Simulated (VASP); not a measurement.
# Sn (P6_222) in VASP: relaxation of cell and atoms with PBE

Aim: the relaxation of cell and atoms of Sn with PBE.

Program: VASP 6.6.1. These are calculated values, not measurements. Logs are shortened: lines on timing, memory, paths and dates and some standing lists are left out, and cuts for length are marked.

**1. Starting point**

The structure is hexagonal, space group P6_222 (No. 180). The conventional cell has a = 4.450 Å, b = 4.450 Å, c = 5.001 Å, α = 90.00°, β = 90.00°, γ = 120.00°. Sn (site symmetry 222) has 4 Sn at 2.78 Å as nearest neighbours.

The cell was built by a generator and needn't be a form met in nature.

**2. Relaxation of cell and atoms, PBE**

INCAR reads:

```
PREC = Accurate
ENCUT = 600
EDIFF = 1E-7
ISMEAR = 0
SIGMA = 0.1
LREAL = False
LASPH = True
NELM = 100
ALGO = Normal
ISIF = 3
LWAVE = False
LCHARG = False
GGA = PE
IBRION = 2
NSW = 90
EDIFFG = -0.04
```

KPOINTS reads:

```
Automatic mesh
0
Gamma
  6 6 4
```

POSCAR reads:

```
Sn
1.0
    4.4495306500      0.0000000000      0.0000000000
   -2.2247653200      3.8534065700      0.0000000000
    0.0000000000      0.0000000000      5.0009372400
Sn
3
Direct
    0.0000000000      0.5000000000      0.6666666700
    0.5000000000      0.5000000000      0.3333333300
    0.5000000000      0.0000000000      0.0000000000
```

Potentials or basis: VASP PAW PBE potentials, release 64 (Sn_d).

Started as:

```console
> cat potpaw_PBE.64/Sn_d/POTCAR > POTCAR
> mpirun -np 1 vasp_std > vasp.out
```

OUTCAR:

```text
PREC = Accurate
   ENCUT = 600
   EDIFF = 1E-7
   ISMEAR = 0
   LREAL = False
   LASPH = True
   NELM = 100
   ISIF = 3
   GGA = PE
   IBRION = 2
   NSW = 90
   EDIFFG = -0.04

 ion  position               nearest neighbor table
   1  0.000  0.500  0.667-   3 2.78   3 2.78   2 2.78   2 2.78
   2  0.500  0.500  0.333-   3 2.78   3 2.78   1 2.78   1 2.78
   3  0.500  0.000  0.000-   2 2.78   2 2.78   1 2.78   1 2.78

  LATTYP: Found a hexagonal cell.
 ALAT       =     4.4495306500
 C/A-ratio  =     1.1239246638

  Lattice vectors:

 A1 = (   4.4495306500,   0.0000000000,   0.0000000000)
 A2 = (  -2.2247653200,   3.8534065700,   0.0000000000)
 A3 = (   0.0000000000,   0.0000000000,   5.0009372400)

Analysis of symmetry for initial positions (statically):
=====================================================================
 Subroutine PRICEL returns:
 Original cell was already a primitive cell.

 Routine SETGRP: Setting up the symmetry group for a
 hexagonal supercell.

 Subroutine GETGRP returns: Found 12 space group operations
 (whereof  4 operations were pure point group operations)
 out of a pool of 24 trial point group operations.

The static configuration has the point symmetry D_2 .
 The point group associated with its full space group is D_6 .

Analysis of symmetry for dynamics (positions and initial velocities):
=====================================================================
 Subroutine PRICEL returns:
 Original cell was already a primitive cell.

 Routine SETGRP: Setting up the symmetry group for a
 hexagonal supercell.

 Subroutine GETGRP returns: Found 12 space group operations
 (whereof  4 operations were pure point group operations)
 out of a pool of 24 trial point group operations.

The dynamic configuration has the point symmetry D_2 .
 The point group associated with its full space group is D_6 .

 Subroutine INISYM returns: Found 12 space group operations
 (whereof  4 operations are pure point group operations),
 and found     1 'primitive' translations

----------------------------------------------------------------------------------------

                                     Primitive cell

  volume of cell :      85.7453

  direct lattice vectors                    reciprocal lattice vectors
     4.449530650  0.000000000  0.000000000     0.224742805  0.129755319  0.000000000
    -2.224765320  3.853406570  0.000000000     0.000000000  0.259510639  0.000000000
     0.000000000  0.000000000  5.000937240     0.000000000  0.000000000  0.199962517

  length of vectors
     4.449530650  4.449530641  5.000937240     0.259510638  0.259510639  0.199962517

  position of ions in fractional coordinates (direct lattice)
     0.000000000  0.500000000  0.666666670
     0.500000000  0.500000000  0.333333330
     0.500000000  0.000000000  0.000000000

  ion indices of the primitive-cell ions
   primitive index   ion index
                 1           1
                 2           2
                 3           3

----------------------------------------------------------------------------------------

 KPOINTS: Automatic mesh

Automatic generation of k-mesh.
 Grid dimensions read from file:
 generate k-points for:    6    6    4

 Generating k-lattice:

  Cartesian coordinates                     Fractional coordinates (reciprocal lattice)
     0.037457134  0.021625887  0.000000000     0.166666667 -0.000000000  0.000000000
     0.000000000  0.043251773  0.000000000     0.000000000  0.166666667  0.000000000
     0.000000000  0.000000000  0.049990629     0.000000000  0.000000000  0.250000000

  Length of vectors
     0.043251773  0.043251773  0.049990629

  Shift w.r.t. Gamma in fractional coordinates (k-lattice)
     0.000000000  0.000000000  0.000000000

 Subroutine IBZKPT returns following result:
 ===========================================

 Found     21 irreducible k-points:

 Following reciprocal coordinates:
            Coordinates               Weight
  0.000000  0.000000  0.000000      1.000000
  0.166667  0.000000  0.000000      6.000000
  0.333333  0.000000  0.000000      6.000000
  0.500000  0.000000  0.000000      3.000000
  0.166667  0.166667  0.000000      6.000000
  0.333333  0.166667  0.000000     12.000000
[... 13 lines left out ...]
  0.333333  0.166667  0.500000     12.000000
  0.333333  0.333333  0.500000      2.000000
   k-points           NKPTS =     21   k-points in BZ     NKDIM =     21   number of bands    NBANDS=     25
   number of dos      NEDOS =    301   number of ions     NIONS =      3
   total plane-waves  NPLWV =  51840
   dimension x,y,z NGX =    36 NGY =   36 NGZ =   40
   dimension x,y,z NGXF=    72 NGYF=   72 NGZF=   80
   ions per type =               3
   NGX,Y,Z   is equivalent  to a cutoff of  13.45, 13.45, 13.30 a.u.
   NGXF,Y,Z  is equivalent  to a cutoff of  26.90, 26.90, 26.59 a.u.
 SYSTEM =  unknown system
   PREC   = accura    normal or accurate (medium, high low for compatibility)
   ISTART =      0    job   : 0-new  1-cont  2-samecut
   ICHARG =      2    charge: 1-file 2-atom 10-const
   ISPIN  =      1    spin polarized calculation?
   LNONCOLLINEAR =      F non collinear calculations
   LSORBIT =      F    spin-orbit coupling
   LASPH  =      T    aspherical Exc in radial PAW
   ENCUT  =  600.0 eV  44.10 Ry    6.64 a.u.   8.89  8.89  9.99*2*pi/ulx,y,z
   NELM   =    100;   NELMIN=  2; NELMDL= -5     # of ELM steps
   EDIFF  = 0.1E-06   stopping-criterion for ELM
   LREAL  =      F    real-space projection
   EDIFFG = -.4E-01   stopping-criterion for IOM
   NSW    =     90    number of steps for IOM
   IBRION =      2    ionic relax: 0-MD 1-quasi-New 2-CG
   NFREE  =      1    steps in history (QN), initial steepest desc. (CG)
   ISIF   =      3    stress and relaxation
   ISYM   =      2    0-nonsym 1-usesym 2-fastsym
   POTIM  = 0.5000    time-step for ionic-motion
   TEBEG  =    0.0;   TEEND  =   0.0 temperature during run
   PSTRESS=    0.0 pullay stress
   NELECT =      42.0000    total number of electrons
   NUPDOWN=      -1.0000    fix difference up-down
   EMIN   =  10.00;   EMAX   =-10.00  energy-range for DOS
   EFERMI =   0.00;   METHOD = LEGACY
   ISMEAR =     0;   SIGMA  =   0.10  broadening in eV -4-tet -1-fermi 0-gaus
   EFERMI_NEDOS =   21; number of points for ismear=-14 and -15
   IALGO  =     38    algorithm
   IMIX   =      4    mixing-type and parameters
     AMIX     =   0.40;   BMIX     =  1.00
     AMIX_MAG =   1.60;   BMIX_MAG =  1.00
  volume/ion in A,a.u.               =      28.58       192.88
  Fermi-wavevector in a.u.,A,eV,Ry     =   1.290489  2.438671 22.658638  1.665363
  Thomas-Fermi vector in A             =   2.422318
   LORBIT       =      0    0 simple, 1 ext, 2 COOP (PROOUT), +10 PAW based schemes
   GGA     = PE    functional components
   LHFCALC =     F    Hartree Fock is set to
   AEXX    =    0.0000 exact exchange contribution
   IVDW    =     0    specifies the selected vdW correction
   LEPSILON=     F    determine dielectric tensor
   LRPA    =     F    only Hartree local field effects (RPA)
 conjugate gradient relaxation of ions
 non-spin polarized calculation
 Gauss-broadening in eV      SIGMA  =   0.10
  energy-cutoff  :      600.00
  volume of cell :       85.75
 maximum number of plane-waves:      2874
 NGX is ok and might be reduce to    36
   NGX = 17   NGY = 17   NGZ = 19

--------------------------------------- Ionic step        1  -------------------------------------------

 number of electron      42.0000014 magnetization

 Free energy of the ion-electron system (eV)
  ---------------------------------------------------
  ext. energy  EPLUGINS =         0.00000000
  ---------------------------------------------------
  free energy    TOTEN  =       -10.90656525 eV

  energy without entropy =      -10.90319939  energy(sigma->0) =      -10.90488232

------------------------ aborting loop because EDIFF is reached ----------------------------------------

  FORCE on cell =-STRESS in cart. coord.  units (eV):
  Direction    XX          YY          ZZ          XY          YZ          ZX
  --------------------------------------------------------------------------------------
  -------------------------------------------------------------------------------------
  Total        4.4010907      4.4010907      3.6302615      0.0000000      0.0000000     -0.0000000
  in kB       82.2357126     82.2357123     67.8325351      0.0000001      0.0000000     -0.0000000
  external PRESSURE =      77.4346534 kB  Pullay stress =       0.0000000 kB

 VOLUME and BASIS-vectors are now :
 -----------------------------------------------------------------------------
  energy-cutoff  :      600.00
  volume of cell :       85.75
      direct lattice vectors                 reciprocal lattice vectors
     4.449530650  0.000000000  0.000000000     0.224742805  0.129755319  0.000000000
    -2.224765320  3.853406570  0.000000000     0.000000000  0.259510639  0.000000000
     0.000000000  0.000000000  5.000937240     0.000000000  0.000000000  0.199962517
[... 186 lines left out ...]
 POSITION                                       TOTAL-FORCE (eV/Angst)
 -----------------------------------------------------------------------------------
     -1.18698      2.05591      3.38160         0.000000      0.000000     -0.000000
      1.18698      2.05591      1.69080        -0.000000     -0.000000     -0.000000
      2.37396      0.00000     -0.00000         0.000000      0.000000      0.000000
 -----------------------------------------------------------------------------------
    total drift:                               -0.000000     -0.000000      0.000013

  FREE ENERGIE OF THE ION-ELECTRON SYSTEM (eV)
  ---------------------------------------------------
  free  energy   TOTEN  =       -11.1976595238 eV

  energy  without entropy=      -11.1937315227  energy(sigma->0) =      -11.19569552

--------------------------------------- Ionic step        7  -------------------------------------------

 number of electron      42.0000007 magnetization

 Free energy of the ion-electron system (eV)
  ---------------------------------------------------
  ext. energy  EPLUGINS =         0.00000000
  ---------------------------------------------------
  free energy    TOTEN  =       -11.19791003 eV

  energy without entropy =      -11.19408051  energy(sigma->0) =      -11.19599527

 E-fermi :   5.6648     XC(G=0):  -9.2408

 val. band max:        5.6327092434   @ k =   0.0000   0.0000   0.5000
 cond. band min:       5.6700606341   @ k =   0.3333   0.0000   0.5000
 fundamental gap:      0.0373513907
 Fermi energy:         5.6647609400

 k-point     1 :       0.0000    0.0000    0.0000
  band No.  band energies     occupation
      1     -15.7617      2.00000
      2     -15.7617      2.00000
      3     -15.6947      2.00000
      4     -15.6917      2.00000
      5     -15.6917      2.00000
      6     -15.6855      2.00000
[... 17 lines left out ...]
     24      10.0539      0.00000
     25      10.3118      0.00000
[... 580 lines left out ...]
 POSITION                                       TOTAL-FORCE (eV/Angst)
 -----------------------------------------------------------------------------------
     -1.18951      2.06029      3.36713        -0.000000      0.000000      0.000000
      1.18951      2.06029      1.68357         0.000000     -0.000000      0.000000
      2.37902      0.00000      5.05070         0.000000     -0.000000     -0.000000
 -----------------------------------------------------------------------------------
    total drift:                               -0.000000     -0.000000      0.000013

  FREE ENERGIE OF THE ION-ELECTRON SYSTEM (eV)
  ---------------------------------------------------
  free  energy   TOTEN  =       -11.1979100347 eV

  energy  without entropy=      -11.1940805079  energy(sigma->0) =      -11.19599527

 reached required accuracy - stopping structural energy minimisation
```

Wall time 2.6 min (1 thread of Intel Xeon Platinum 8488C (Sapphire Rapids), shared host); peak memory 0.24 GiB.

What came out:

| Quantity | Value |
| --- | --- |
| Free energy | -11.1979 eV |
| Relaxed volume | 33.01 Å³/atom |
| Relaxed cell | a = 4.758 Å, b = 4.758 Å, c = 5.051 Å, α = 90.00°, β = 90.00°, γ = 120.00° |
| Space group after relaxing (to 0.05 Å) | P6_222 (No. 180) |
| Energy gained by relaxing | 97.1 meV/atom |
| Ionic steps | 7 |
| Pressure after relaxing | -0.1 GPa |
| Band gap on the k mesh | none (metal or under the smearing width) |

Step by step:
```tsv
step	energy change (eV)	largest force (eV/Å)	pressure (GPa)	volume (Å³)
1	0.0000	0.0000	7.74	85.75
2	-0.2463	0.0000	-1.78	104.05
3	-0.2758	0.0000	-0.01	98.71
4	-0.2758	0.0000	-0.11	98.98
5	-0.2834	0.0000	-0.11	99.01
6	-0.2911	0.0000	-0.08	99.03
7	-0.2913	0.0000	-0.08	99.02
```

Final structure:
```
CELL_PARAMETERS angstrom
4.75804 0.00000 0.00000
-2.37902 4.12058 0.00000
0.00000 0.00000 5.05070
ATOMIC_POSITIONS crystal
Sn 0.00000 0.50000 0.66667
Sn 0.50000 0.50000 0.33333
Sn 0.50000 0.00000 0.00000
```

Caveat: the volume moved by over 15 % at a fixed basis, so the end points are rough.
